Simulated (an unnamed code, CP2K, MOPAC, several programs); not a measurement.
Energy against volume for K3As, BiF3 type, at fixed shape and fractional coordinates, computed by several methods (PBE and r2SCAN, where shown, with plane waves in the unnamed code); the cell shown is that of r2SCAN. The symmetry is Fm-3m (No. 225, cubic); conventional cell a = 8.054 Å, 32.66 Å³ an atom. K is surrounded by 4 K at 3.49 Å and 4 As at 3.49 Å; K is surrounded by 8 K at 3.49 Å and 6 As at 4.03 Å; As is surrounded by 14 K at 3.49–4.03 Å. Simulation only: spin-unpolarised, and no claim that this is the phase found in nature. Energies count from each curve's lowest point; fits are third-order Birch-Murnaghan.

```yaml
crystal:
  lattice:
    - [0.00000, 4.02715, 4.02715]
    - [4.02715, 0.00000, 4.02715]
    - [4.02715, 4.02715, 0.00000]
  atoms:
    - { symbol: K, position: [0.25000, 0.25000, 0.25000] }
    - { symbol: K, position: [0.75000, 0.75000, 0.75000] }
    - { symbol: K, position: [0.50000, 0.50000, 0.50000] }
    - { symbol: As, position: [0.00000, 0.00000, 0.00000] }
```

PM7 (MOPAC), on the shape of the cell shown, as a cluster of 16 atoms at the zone centre:
```tsv
V (Å³/atom)	E (meV/atom)
28.737	0.00
30.697	48.77
32.656	137.32
34.615	260.15
36.575	400.75
```
The lowest point is an end point, so the minimum isn't bracketed.

PBE/SZV (CP2K), on the shape of the cell shown:

| V (Å³/atom) | E (meV/atom) |
| --- | --- |
| 28.737 | 223.36 |
| 30.697 | 133.57 |
| 32.656 | 70.68 |
| 34.615 | 27.78 |
| 36.575 | 0.00 |

This method gives a far smaller gap than DFT in a full basis, or none.
The lowest point is an end point, so the minimum isn't bracketed.

r2SCAN, on the shape of its own relaxed cell:

| V (Å³/atom) | E (meV/atom) |
| --- | --- |
| 30.697 | 7.22 |
| 31.676 | 1.80 |
| 32.656 | 0.00 |
| 33.636 | 1.29 |
| 34.615 | 5.20 |

V₀ = 32.71 Å³ an atom and B₀ = 17 GPa.

PBE, on the shape of its own relaxed cell:
```
V (Å³/atom)  E (meV/atom)
     32.357          5.79
     33.390          1.30
     34.423          0.00
     35.455          1.41
     36.488          5.14
```
V₀ = 34.38 Å³ an atom and B₀ = 14 GPa.

Task: PBE/DZVP (CP2K), on the shape of the cell shown, gives
```tsv
V (Å³/atom)	E (meV/atom)
28.737	53.29
30.697	19.59
32.656	3.39
34.615	0.00
36.575	6.03
```
What equilibrium volume and bulk modulus follow?

Result: V₀ = 34.25 Å³ an atom and B₀ = 14 GPa.

Spin-orbit coupling is left out.

Wall-clock times, where recorded: PBE single point in the unnamed code (5 runs, 4 atoms), 0.83 to 0.91 s each on 2 threads; r2SCAN single point in the unnamed code (5 runs, 4 atoms), 2.5 to 2.6 s each on 2 threads. They ran on Arm Neoverse V2. Each time covers all that its run computed. The hosts were shared, and the unnamed code was a development build.
